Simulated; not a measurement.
input.yaml

```yaml
crystal:
  lattice:
    - [-1.414959759, 1.414959759, 1.414959759]
    - [1.414959759, -1.414959759, 1.414959759]
    - [1.414959759, 1.414959759, -1.414959759]
  atoms:
    - { symbol: Cr, position: [0.0, 0.0, 0.0] }
hamiltonian:
  xc: r2scan
  pseudopotentials:
    kind: paw
    paw:
      Cr: "pseudopotentials/Cr.paw"
basis:
  ecutwfc: 500
  fft_grid_basis: typed
kpoints:
  mp_grid: { grid: [15, 15, 15], shift: [0, 0, 0] }
magnetization:
  spin_polarized: false
scf:
  occupations: { method: methfessel_paxton, width: 0.03 }
  lower_state_search: "off"
output:
  stress: true
  write_density: true
  write_potential: true
  elf: true
  volumetric_format: npy
```

Terminal output

```
Engine: dft, aarch64-unknown-linux-gnu
Pseudopotentials: kind: paw
Pseudopotential: Cr, paw, valence charge 14, recommended cutoff 500 eV (meta_gga) 
Functional definition: r2SCAN
  parameter k0 = 0.174
  parameter k1 = 0.065
  parameter a1 = 4.9479
  exchange = r2scan_x(k0 = k0, k1 = k1, a1 = a1)
  correlation = r2scan_c
Crystal: 1 atoms, lattice volume = 11.332 Å³
Basis set: ecut = 500 eV, 321 PW (Γ), exchange–correlation on 72×72×72 points (64 copies of the dense FFT grid, shifted against one another)
Bands: 11, of which v1, the nominal top of the filled ones, is band 7 counted from 1 (6 counted from 0)
Symmetry: 48 space group operations
Space group: Im-3m (ITA 229), of the structure as read, at distance tolerance 2.2e-5 Å
k-points: 120 of 3375
Non-local potential: Cr, projectors of the file, l = 0: 3, l = 1: 2, l = 2: 3, l = 3: 1
PAW form: soft (Blöchl's): semilocal exchange-correlation on the pseudo side does not see the compensation charge
PAW frozen core: Cr, regenerated for the run's functional (the file was generated under x = pbe(κ = 0.804, μ = 0.2195149727645171), c = pbe(β = 0.06672455060314922))
PAW one-centre angular grid: Cr, 590 points (default); XC on 160 Gauss nodes
Initial density: superposition of atomic densities (neutral atoms: chi_scale 0, normalization atom), corrected by the library's trained network
Initial wavefunctions: pseudopotential atomic-orbital guess
Functional: x = r2scan, c = r2scan; τ floored in thin density (d = 2e-4 eV/Å³)
SCF iter   1: F=—  HF=-3382.450285 eV  |F-HF|=—  |Δ(HF+E_count)|=         —  Δρ=1.89e-2  dr2=2.98e-2  dr2_τ=1.17e-2  ethr=1.77e-3  ⟨swp⟩=3.8  Hψ=6427  notcnv=0
SCF iter   2: F=—  HF=-3382.448412 eV  |F-HF|=—  |Δ(HF+E_count)|=   1.87e-3  S|Δr|=    0.00e0  Δρ=1.50e-2  dr2=1.69e-2  dr2_τ=7.44e-4  ethr=2.13e-4  ⟨swp⟩=2.9  Hψ=3562  notcnv=0  defer=11
SCF iter   3: F=—  HF=-3382.444329 eV  |F-HF|=—  |Δ(HF+E_count)|=   4.08e-3  S|Δr|=    0.00e0  Δρ=3.09e-3  dr2=2.03e-4  dr2_τ=1.70e-4  ethr=1.20e-4  ⟨swp⟩=2.3  Hψ=2168  notcnv=0  defer=11
SCF iter   4: F=—  HF=-3382.444755 eV  |F-HF|=—  |Δ(HF+E_count)|=   4.25e-4  S|Δr|=    0.00e0  Δρ=4.48e-4  dr2=1.23e-5  dr2_τ=2.59e-6  ethr=1.45e-6  ⟨swp⟩=2.0  Hψ=2055  notcnv=0  defer=11
SCF iter   5: F=—  HF=-3382.444752 eV  |F-HF|=—  |Δ(HF+E_count)|=   2.77e-6  S|Δr|=    0.00e0  Δρ=6.55e-5  dr2=1.55e-7  dr2_τ=2.58e-8  ethr=8.76e-8  ⟨swp⟩=2.3  Hψ=2104  notcnv=0  defer=11
SCF iter   6: F=-3382.444752 eV  HF=-3382.444752 eV  |F-HF|=3.74e-9  |Δ(HF+E_count)|=   1.42e-7  S|Δr|=    0.00e0  Δρ=1.23e-5  dr2=4.55e-9  dr2_τ=9.99e-10  ethr=7.14e-10  ⟨swp⟩=7.8  Hψ=7613  notcnv=0
SCF 1 converged in 6 iterations: F = -3382.444752 eV  dr2 = 4.55e-9
SCF converged after 6 iterations
Stability not checked: this state was not tested for a lower state beside it, because cold or Methfessel-Paxton smearing, or corrected tetrahedra, fill the levels in a way that the test cannot read (fill_not_monotonic; see scf.lower_state_search)
Free energy (F): -3382.444752 eV
Harris-Foulkes:  -3382.444752 eV  (|F-HF|=3.74e-9)
Internal energy: -3382.444712 eV  (E = F + TS)
E sigma→0 (E₀):  -3382.444742 eV
Entropy (-TS):   -0.000040 eV (-0.040 meV/atom)
Fermi energy:    19.753089 eV
--- Per-component energies (eV) ---
  E_band       = -156.387266
  E_kinetic    = 344.011569
  E_local      = -1155.303062  (includes V_loc(G=0)·N_el)
  E_nonlocal   = 78.473477
  E_hartree    = 505.704271
  E_xc         = -138.284250
  E_vxc        = -201.224955  (∫ρ·V_xc dr)
  E_paw        = -1202.037570  (= ΣΔE_a)
  E_vpaw       = -246.435010  (= ΣTr[D̂ρ^β])
  E_aug_tail   = 0.000233  (compensation charges beyond the density's cutoff)
  E_vtau       = 12.683566  (kinetic-family band-sum trace: ∫τ·v_τ [+ j·A + Jᵃ·Aᵃ] dr)
  E_ewald      = -1814.737053
  E_core_change = -0.272327  (= ΣΔE_core)
  E_smearing   = -0.000040  (= −TS)
  E_closure    = -0.000000  (closes the sum)
  Σ components = -3382.444752   (vs F -3382.444752, Δ=0.00e0)
--- Stress (GPa, compression-positive) ---
       -0.174344      -0.000000      -0.000000
       -0.000000      -0.174344      -0.000000
       -0.000000      -0.000000      -0.174344
  P = ⅓ Tr σ = -0.1743 GPa (-1.743 kbar)
--- Band table (eV; the first three rows and the last of 120) ---
  k-point 0: bands = ["-54.9987", "-24.4865", "-24.4865", "-24.4865", "11.2916", "18.7809", "18.7809", "18.7809", "21.2245", "21.2245", "43.0987"]
  k-point 1: bands = ["-54.9888", "-24.5326", "-24.5005", "-24.4868", "11.4994", "18.6992", "18.7662", "18.9219", "21.1316", "21.2299", "42.5808"]
  k-point 2: bands = ["-54.9609", "-24.6620", "-24.5401", "-24.4877", "12.0970", "18.4737", "18.6949", "19.3313", "20.9341", "21.2498", "41.1948"]
  k-point 119: bands = ["-54.6119", "-25.1847", "-25.1759", "-25.1759", "15.3014", "15.3050", "22.2106", "22.2106", "22.3056", "30.4692", "31.2207"]
```

Command:

```sh
dft run input.yaml --threads 2 --pin off --max-ram 5120MiB --backend cpu --events-out ev --progress --plain --runs-dir out
```

On 2 threads of Arm Neoverse V1 (shared host) this took about 1.6 s of wall time and 3 s of CPU time, with 0.3 GiB at the peak.
